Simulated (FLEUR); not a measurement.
**free-standing square Co monolayer, spacing 2.375 A: anisotropy, exchange couplings and spiral energies by force theorems**

One state of free-standing square Co monolayer, spacing 2.375 A is converged without symmetry. Force theorems then give its anisotropy, exchange couplings and spiral energies.

Program: FLEUR MaX-R8.1. Level of theory: LDA (VWN); all-electron FLAPW film, Dirac cores, scalar-relativistic bands. Results are calculated unless marked as measured.

## 1. Starting point

The cell holds 1 atom: 1 Co. Cell: a = 2.375 Å, b = 2.375 Å, c = 14.000 Å, α = 90.0°, β = 90.0°, γ = 90.0°. Model lattice. Vacuum lies along c.

As a file:

```cif
data_structure
_symmetry_space_group_name_H-M 'P 1'
_symmetry_Int_Tables_number 1
_cell_length_a 2.3750
_cell_length_b 2.3750
_cell_length_c 14.0000
_cell_angle_alpha 90.000
_cell_angle_beta 90.000
_cell_angle_gamma 90.000
_cell_volume 78.97
loop_
_atom_site_label
_atom_site_type_symbol
_atom_site_fract_x
_atom_site_fract_y
_atom_site_fract_z
_atom_site_occupancy
Co1 Co 0.00000 0.00000 0.50000 1
```

## 2. Reference state

The force theorems are single passes in this state's potential, so it has to be converged first.

No symmetry is used, so that later steps may turn the spins freely; k and −k are joined. FLEUR takes the sheet as a true film: the images along c are dropped, heights are typed in bohr, and the vacuum on both sides is semi-infinite. inpgen writes inp.xml from crystal.txt; cutoffs, mixing, functional, smearing and local orbitals are then set in the file. The k list scf (kpts.xml, not shown) is a Γ-centred 14×14×1 mesh; where the ranks do not divide the number of points, some are split in two of half the weight.

inp.xml

```
<?xml version="1.0" encoding="UTF-8" standalone="no"?>
<fleurInput fleurInputVersion="0.39">
   <comment>
      Co
   </comment>
   <calculationSetup>
      <cutoffs Kmax="3.85" Gmax="11.6" GmaxXC="11.6" numbands="0"/>
      <scfLoop itmax="120" minDistance="0.00002" maxIterBroyd="15" imix="Anderson" alpha="0.03" precondParam="0.0" spinf="2.0" sdNocoIR="T"/>
      <coreElectrons ctail="F" frcor="F" kcrel="0" coretail_lmax="0"/>
      <xcFunctional name="vwn" relativisticCorrections="F"/>
      <magnetism jspins="2" l_noco="F" l_ss="F">
         <qss>0.0 0.0 0.0</qss>
         <mtNocoParams l_mperp="F" l_mtNocoPot="F" l_relaxSQA="F" mag_mixing_scheme="0" mix_RelaxWeightOffD="1.0" l_constrained="F" mix_constr="1.0"/>
         <sourceFreeMag l_sourceFree="F" l_scaleMag="F" mag_scale="1.0"/>
      </magnetism>
      <soc l_soc="F" theta="0.0" phi="0.0" spav="F"/>
      <expertModes spex="0" secvar="F"/>
      <geometryOptimization l_f="F" forcealpha="1.0" forcemix="BFGS" epsdisp="0.00001" epsforce="0.00001"/>
      <ldaU l_linMix="F" mixParam="0.05" spinf="1.0"/>
   </calculationSetup>
   <cell>
      <bzIntegration valenceElectrons="17.0" mode="hist" fermiSmearingEnergy="0.00183747">
         <kPointListSelection listName="scf"/>
         <xi:include xmlns:xi="http://www.w3.org/2001/XInclude" href="kpts.xml"> </xi:include>
      </bzIntegration>
      <xi:include xmlns:xi="http://www.w3.org/2001/XInclude" href="sym.xml"> </xi:include>
      <filmLattice scale="1.0" dVac="5.06" dTilda="7.56">
         <bravaisMatrixFilm>
            <row-1>    4.4880995459249995     0.0000000000000000</row-1>
            <row-2>    0.0000000000000000     4.4880995459249995</row-2>
         </bravaisMatrixFilm>
         <vacuumEnergyParameters vacuum="1" spinUp="-.25" spinDown="-.25"/>
         <vacuumEnergyParameters vacuum="2" spinUp="-.25" spinDown="-.25"/>
      </filmLattice>
   </cell>
   <atomSpecies>
      <species name="Cobalt (Co2.000" element="Co" atomicNumber="27">
         <mtSphere radius="2.13" gridPoints="705" logIncrement="0.017"/>
         <atomicCutoffs lmax="8" lnonsphr="6"/>
         <electronConfig flipSpins="F">
            <coreConfig>(1s1/2) (2s1/2) (2p1/2) (2p3/2)</coreConfig>
            <valenceConfig>(3s1/2) (3p1/2) (3p3/2) (4s1/2) (3d3/2) (3d5/2)</valenceConfig>
            <stateOccupation state="(3d3/2)" spinUp="1.5" spinDown="1.3"/>
            <stateOccupation state="(3d5/2)" spinUp="3.0" spinDown="1.2"/>
         </electronConfig>
         <energyParameters s="4" p="4" d="3" f="4"/>
         <lo type="SCLO" l="0" n="3" eDeriv="0"/>
         <lo type="SCLO" l="1" n="3" eDeriv="0"/>
      </species>
   </atomSpecies>
   <atomGroups>
      <atomGroup species="Cobalt (Co2.000">
         <filmPos label="                   1">.0000000000 .0000000000 .0000000000</filmPos>
         <force calculate="T" relaxXYZ="TTT"/>
         <nocoParams  alpha="0.0" beta="0.0"/>
      </atomGroup>
   </atomGroups>
   <output dos="F" band="F" slice="F">
      <bandDOS minEnergy="-.5*Htr" maxEnergy="0.5*Htr" sigma="0.015" storeEVData="T"/>
      <plotting iplot="0" polar="F">
         <plot TwoD="T" vec1="  1.0  0.0  0.0" vec2="  0.0  1.0  0.0" vec3="  0.0  0.0  1.0" zero="  0.0  0.0 -0.5" file="plot"/>
      </plotting>
      <moessbauerParams electricFieldGradient="F" isomerShift="F" coreHyperfine="F" valenceHyperfine="F"/>
   </output>
</fleurInput>
```

crystal.txt

```
Co
&input film=T cartesian=F /
2.37500000000  0.00000000000  0.00000000000
0.00000000000  2.37500000000  0.00000000000
0.00000000000  0.00000000000  1.00000000000
1.8897261246
1.0 1.0 1.0

1
27 0.00000000000  0.00000000000  0.00000000000 : 2.000

&kpt div1=14 div2=14 div3=1 gamma=T /
```

Started as:

```sh
> OMP_NUM_THREADS=1 inpgen -f crystal.txt -nosym -noco > inpgen.log  # inp.xml is then edited as shown
> OMP_NUM_THREADS=1 mpirun -n 4 fleur_MPI > fleur.log
```

What it wrote:

```text
Welcome to FLEUR        (www.flapw.de)
      MaX-Release 8.1          (www.max-centre.eu)

 ========== k-point set info ==========
 Selected k-point list: scf
 k-point list type: mesh
 0 x 0 x 0
 Number of k points: 100

 ------------Calculation Setup---------------------------
 Number of MPI-tasks      :            4
 Number of PE/node        :            4
 Number of OMP-threads    :            1
 k-points in parallel     :            4
 pe's per k-point         :            1
 No of k-point loops      :           25
 Eigenvalue solver        :       lapack
 Number of basis functions:          160
 Approximate size of matrices (H+S) per k-point:         0.001 GB
 --------------------------------------------------------
 Complex matrix made real
 Complex matrix made real
 Iteration:     1   Distance:      15.63540798 me/bohr^3
 Iteration:     2   Distance:      13.59017067 me/bohr^3
 Iteration:     3   Distance:       8.01257916 me/bohr^3
 Iteration:     4   Distance:       7.50068666 me/bohr^3
 Iteration:     5   Distance:       2.89254601 me/bohr^3
 Iteration:     6   Distance:       3.13754265 me/bohr^3
 Iteration:     7   Distance:       0.89725088 me/bohr^3
 Iteration:     8   Distance:       0.76587107 me/bohr^3
 Iteration:     9   Distance:       0.57311921 me/bohr^3
 Iteration:    10   Distance:       0.13954932 me/bohr^3
 Iteration:    11   Distance:       0.10333587 me/bohr^3
 Iteration:    12   Distance:       0.04178183 me/bohr^3
 Iteration:    13   Distance:       0.02710261 me/bohr^3
 Iteration:    14   Distance:       0.01525440 me/bohr^3
 Iteration:    15   Distance:       0.00342878 me/bohr^3
 Iteration:    16   Distance:       0.00333506 me/bohr^3
 Iteration:    17   Distance:       0.00190276 me/bohr^3
 Iteration:    18   Distance:       0.00038549 me/bohr^3
 Iteration:    19   Distance:       0.00005664 me/bohr^3
 Iteration:    20   Distance:       0.00005201 me/bohr^3
 Iteration:    21   Distance:       0.00001476 me/bohr^3

 ********************************************************************
 Run finished successfully
 Stop message:
   all done
 ********************************************************************

--- out.xml (last complete iteration) ---
<iteration numberForCurrentRun="   21" overallNumber="   21">
         <energyParameters units="Htr">
            <atomicEP atomType="1" spin="1" branch="4s" branchLowest="-3.68" branchHighest="1.68" value="-0.3475186216"/>
            <atomicEP atomType="1" spin="1" branch="4p" branchLowest="-2.33" branchHighest="2.31" value="-0.2103441219"/>
            <atomicEP atomType="1" spin="1" branch="3d" branchLowest="-9.99" branchHighest="-0.13" value="-0.2825736127"/>
            <atomicEP atomType="1" spin="1" branch="4f" branchLowest="-9.99" branchHighest="3.45" value="0.1066693085"/>
            <loAtomicEP atomType="1" spin="1" branch="3s" branchLowest="-32.89" branchHighest="-3.68" value="-3.6908528075"/>
            <loAtomicEP atomType="1" spin="1" branch="3p" branchLowest="-28.19" branchHighest="-2.33" value="-2.3566553558"/>
            <vacuumEP vacuum="1" spin="1" vzIR="-0.2927137536" vzInf="-0.0000234857" value="-0.2500234857"/>
            <vacuumEP vacuum="2" spin="1" vzIR="-0.2927137536" vzInf="-0.0000234857" value="-0.2500234857"/>
            <atomicEP atomType="1" spin="2" branch="4s" branchLowest="-3.60" branchHighest="1.73" value="-0.3330389439"/>
            <atomicEP atomType="1" spin="2" branch="4p" branchLowest="-2.25" branchHighest="2.36" value="-0.1982090400"/>
            <atomicEP atomType="1" spin="2" branch="3d" branchLowest="-9.99" branchHighest="-0.05" value="-0.2211342485"/>
            <atomicEP atomType="1" spin="2" branch="4f" branchLowest="-9.99" branchHighest="3.50" value="0.1170408797"/>
            <loAtomicEP atomType="1" spin="2" branch="3s" branchLowest="-32.84" branchHighest="-3.60" value="-3.6086341024"/>
            <loAtomicEP atomType="1" spin="2" branch="3p" branchLowest="-28.16" branchHighest="-2.25" value="-2.2769399951"/>
            <vacuumEP vacuum="1" spin="2" vzIR="-0.2931898769" vzInf="-0.0000234857" value="-0.2500234857"/>
            <vacuumEP vacuum="2" spin="2" vzIR="-0.2931898769" vzInf="-0.0000234857" value="-0.2500234857"/>
         </energyParameters>
         <bandgap value="0.0000000000" units="eV"/>
         <sumValenceSingleParticleEnergies value="-23.5633246936" units="Htr"/>
         <FermiEnergy value="-0.1928040692" units="Htr"/>
         <valenceDensity>
            <mtCharges spin="1">
               <mtCharge atomType="1" total="8.7137429" s="1.1761047" p="3.0617776" d="4.4697001" f="0.0046034"/>
            </mtCharges>
            <mtCharges spin="2">
               <mtCharge atomType="1" total="6.7251495" s="1.1565716" p="3.0692968" d="2.4943992" f="0.0036757"/>
            </mtCharges>
            <spinDependentCharge spin="1" total="9.4857149" interstitial="0.6592863" mtSpheres="8.7137429" vacuum1="0.0563428" vacuum2="0.0563428"/>
            <spinDependentCharge spin="2" total="7.5142854" interstitial="0.6621670" mtSpheres="6.7251495" vacuum1="0.0634845" vacuum2="0.0634845"/>
            <totalCharge value="17.0000002848"/>
         </valenceDensity>
         <coreStates atomType="     1" atomicNumber=" 27" spin="1" kinEnergy="    622.9485222148" eigValSum="   -395.7561601231" lostElectrons=" 0.000000">
            <state n="1" l="0" j="0.5" energy="-278.2928603516" weight="1.0000000000"/>
            <state n="2" l="0" j="0.5" energy="-32.8850038476" weight="1.0000000000"/>
            <state n="2" l="1" j="0.5" energy="-28.5548219419" weight="1.0000000000"/>
            <state n="2" l="1" j="1.5" energy="-28.0117369910" weight="2.0000000000"/>
         </coreStates>
         <coreStates atomType="     1" atomicNumber=" 27" spin="2" kinEnergy="    623.3257513831" eigValSum="   -395.6148846512" lostElectrons=" 0.000000">
            <state n="1" l="0" j="0.5" energy="-278.2923886966" weight="1.0000000000"/>
            <state n="2" l="0" j="0.5" energy="-32.8425077630" weight="1.0000000000"/>
            <state n="2" l="1" j="0.5" energy="-28.5226514300" weight="1.0000000000"/>
            <state n="2" l="1" j="1.5" energy="-27.9786683808" weight="2.0000000000"/>
         </coreStates>
         <allElectronCharges>
            <spinDependentCharge spin="1" total="14.4857149" interstitial="0.6592863" mtSpheres="13.7137429" vacuum1="0.0563428" vacuum2="0.0563428"/>
            <spinDependentCharge spin="2" total="12.5142854" interstitial="0.6621670" mtSpheres="11.7251495" vacuum1="0.0634845" vacuum2="0.0634845"/>
            <totalCharge value="27.0000002850"/>
         </allElectronCharges>
         <magneticMomentsInMTSpheres units="muBohr">
            <globalMagMoment atomType="1" vec="0.00000   0.00000   1.98859"/>
            <localMagMoment atomType="1" vec="0.00000   0.00000   1.98859"/>
         </magneticMomentsInMTSpheres>
         <moessbauerParams unitsHFF="kG" unitsIS="e/bohr^3" unitsEFG="Htr/bohr^2">
         </moessbauerParams>
         <totalEnergy value="    -1391.0749245986" units="Htr">
            <sumOfEigenvalues value="     -814.9343694679">
               <coreElectrons value="-791.3710447743"/>
               <valenceElectrons value="-23.5633246936"/>
            </sumOfEigenvalues>
            <densityCoulombPotentialIntegral value="-2150.0319229372"/>
            <densityEffectivePotentialIntegral value="-2225.8064057322"/>
            <chargeDenXCDenIntegral value="-57.2401609098"/>
            <FockExchangeEnergyValence value="0.0000000000"/>
            <FockExchangeEnergyCore value="0.0000000000"/>
            <atomTypeDependentContributions atomType="1">
               <electronNucleiInteractionDifferentMTs value="1662.9920035281"/>
               <MadelungTerm value="-6.6988349563"/>
            </atomTypeDependentContributions>
            <tkbTimesEntropy value="0.0005997909"/>
            <freeEnergy value="-1391.0755243895"/>
            <extrapolationTo0K value="-1391.0752244940"/>
         </totalEnergy>
         <densityConvergence units="me/bohr^3">
            <chargeDensity spin="1" distance="0.0000107256"/>
            <chargeDensity spin="2" distance="0.0000079823"/>
            <overallChargeDensity distance="0.0000147602"/>
            <spinDensity distance="0.0000118172"/>
         </densityConvergence>
      </iteration>
```

It took 26 s on 4 MPI ranks of Intel Xeon Platinum 8488C (Sapphire Rapids), shared host; peak memory 0.51 GiB.

This step gave:

| Quantity | Value |
| --- | --- |
| free energy | -37853.0934 eV |
| program's band gap on this mesh (in a metal only a level spacing) | 0 eV |
| magnetization | 1.971 μB |
| final state | ferromagnetic |
| largest moment | 1.989 μB |

After 21 cycles the largest moment stands at 1.99 μB.

## 3. Anisotropy by the force theorem, rung 1

Anisotropy is a small difference, so it is taken from sums over occupied states at a frozen potential, where most errors cancel.

One pass with spin–orbit coupling for each direction, from the saved density. Inversion lets half of the mesh serve, which the program's warning doesn't know. The k list mae (kpts.xml, not shown) is a Γ-centred 17×17×1 mesh.

Changes to inp.xml since step 2:

```diff
@@ -6,4 +6,4 @@
    <calculationSetup>
-      <cutoffs Kmax="3.85" Gmax="11.6" GmaxXC="11.6" numbands="0"/>
-      <scfLoop itmax="120" minDistance="0.00002" maxIterBroyd="15" imix="Anderson" alpha="0.03" precondParam="0.0" spinf="2.0" sdNocoIR="T"/>
+      <cutoffs Kmax="3.85" Gmax="11.6" GmaxXC="11.6" numbands="25"/>
+      <scfLoop itmax="1" minDistance="0.00002" maxIterBroyd="15" imix="Anderson" alpha="0.03" precondParam="0.0" spinf="2.0" sdNocoIR="T"/>
       <coreElectrons ctail="F" frcor="F" kcrel="0" coretail_lmax="0"/>
@@ -15,3 +15,3 @@
       </magnetism>
-      <soc l_soc="F" theta="0.0" phi="0.0" spav="F"/>
+      <soc l_soc="T" theta="0.0" phi="0.0" spav="F"/>
       <expertModes spex="0" secvar="F"/>
@@ -22,3 +22,3 @@
       <bzIntegration valenceElectrons="17.0" mode="hist" fermiSmearingEnergy="0.00183747">
-         <kPointListSelection listName="scf"/>
+         <kPointListSelection listName="mae"/>
          <xi:include xmlns:xi="http://www.w3.org/2001/XInclude" href="kpts.xml"> </xi:include>
@@ -64,2 +64,5 @@
    </output>
+   <forceTheorem>
+      <MAE theta="0.0 1.5707963 1.5707963 0.5235988 1.0471976" phi="0.0 0.0 1.5707963 0.0 0.0"/>
+   </forceTheorem>
 </fleurInput>
```

Started as:

```sh
> OMP_NUM_THREADS=1 mpirun -n 4 fleur_MPI -warn_only > fleur.log
```

What it wrote:

```text
[banner, memory and clock lines left out]
Welcome to FLEUR        (www.flapw.de)
      MaX-Release 8.1          (www.max-centre.eu)
 numbands is too small. Setting parameter to default value.
 changed numbands (input%neig) to           28
 numbands is too small. Setting parameter to default value.
 changed numbands (input%neig) to           28
 numbands is too small. Setting parameter to default value.
 changed numbands (input%neig) to           28
 numbands is too small. Setting parameter to default value.
 changed numbands (input%neig) to           28
************FLEUR-Warning*****************
Error message: k-point set is not compatible to missing time-reversal symmetry in calculation.
Error occurred in subroutine: gen_bz
Error from PE:0/4
Other PEs with error messages:
     1-k-point set is not compatible to missing time-reversal symmetry in calculation.
*****************************************
************FLEUR-Warning*****************
Error message: k-point set is not compatible to missing time-reversal symmetry in calculation.
Error occurred in subroutine: gen_bz
Error from PE:1/4
*****************************************

 ========== k-point set info ==========
 Selected k-point list: mae
 k-point list type: mesh
 0 x 0 x 0
 Number of k points: 148

 [... set-up left out ...]
 ********************************************************************
 Run finished successfully
 Stop message:
   Forcetheorem MAE
 ********************************************************************

--- out.xml (force theorem) ---
<Forcetheorem_MAE Angles="5" units="Htr">
            <Angle theta="0.0000000" phi="0.0000000" ev-sum="-23.563881756"/>
            <Angle theta="1.5707963" phi="0.0000000" ev-sum="-23.563913191"/>
            <Angle theta="1.5707963" phi="1.5707963" ev-sum="-23.563913191"/>
            <Angle theta="0.5235988" phi="0.0000000" ev-sum="-23.563889691"/>
            <Angle theta="1.0471976" phi="0.0000000" ev-sum="-23.563905378"/>
         </Forcetheorem_MAE>
```

Run time: 6.3 s. Hardware: 4 MPI ranks; peak memory 0.34 GiB; 25 s of CPU time.

Anisotropy energies, by row:

| axis | x | y | z | band energy less the first axis' (meV a cell) |
| --- | --- | --- | --- | --- |
| z | 0 | 0 | 1 | 0 |
| x | 1 | 0 | 0 | -0.8554 |
| y | 0 | 1 | 0 | -0.8554 |
| 30 degrees from z toward x | 0.5 | 0 | 0.866 | -0.2159 |
| 60 degrees from z toward x | 0.866 | 0 | 0.5 | -0.6428 |

Shape anisotropy is not in these numbers.

## 4. Energy against the direction of the moments, rung 2

A second rung shows how far the first can be trusted.

The k list mae (kpts.xml, not shown) is a Γ-centred 27×27×1 mesh.

Changes to inp.xml since step 3:

```diff
@@ -6,3 +6,3 @@
    <calculationSetup>
-      <cutoffs Kmax="3.85" Gmax="11.6" GmaxXC="11.6" numbands="25"/>
+      <cutoffs Kmax="3.85" Gmax="11.6" GmaxXC="11.6" numbands="45"/>
       <scfLoop itmax="1" minDistance="0.00002" maxIterBroyd="15" imix="Anderson" alpha="0.03" precondParam="0.0" spinf="2.0" sdNocoIR="T"/>
```

What it wrote:

```text
[banner, memory and clock lines left out]
Welcome to FLEUR        (www.flapw.de)
      MaX-Release 8.1          (www.max-centre.eu)
************FLEUR-Warning*****************
Error message: k-point set is not compatible to missing time-reversal symmetry in calculation.
Error occurred in subroutine: gen_bz
Error from PE:0/4
*****************************************

 ========== k-point set info ==========
 Selected k-point list: mae
 k-point list type: mesh
 0 x 0 x 0
 Number of k points: 368

 [... set-up left out ...]
 ********************************************************************
 Run finished successfully
 Stop message:
   Forcetheorem MAE
 ********************************************************************

--- out.xml (force theorem) ---
<Forcetheorem_MAE Angles="5" units="Htr">
            <Angle theta="0.0000000" phi="0.0000000" ev-sum="-23.564084616"/>
            <Angle theta="1.5707963" phi="0.0000000" ev-sum="-23.564111347"/>
            <Angle theta="1.5707963" phi="1.5707963" ev-sum="-23.564111347"/>
            <Angle theta="0.5235988" phi="0.0000000" ev-sum="-23.564091371"/>
            <Angle theta="1.0471976" phi="0.0000000" ev-sum="-23.564104700"/>
         </Forcetheorem_MAE>
```

Run time: 16 s. Hardware: 4 MPI ranks; peak memory 0.47 GiB; 64 s of CPU time.

Anisotropy energies, by row:

| axis | x | y | z | band energy less the first axis' (meV a cell) |
| --- | --- | --- | --- | --- |
| z | 0 | 0 | 1 | 0 |
| x | 1 | 0 | 0 | -0.7274 |
| y | 0 | 1 | 0 | -0.7274 |
| 30 degrees from z toward x | 0.5 | 0 | 0.866 | -0.1838 |
| 60 degrees from z toward x | 0.866 | 0 | 0.5 | -0.5465 |

(Continued in part 2 of 2.)

[Logs and program files are shortened in this print: banners, set-up blocks, solver, clock and traceback lines can be left out without a mark of their own.]

[Logs are printed without paths, hosts, clocks, repeated set-up lines and the standing remarks that a program may print on its own settings, such as how far it seeks lower states.]

[Hosts, paths, dates, database ids (printed as entryN), source tags and the programs' standing remarks are cut or masked in the printed files.]

[Where a cell is said to come from a database of computed structures, the database is the Materials Project.]
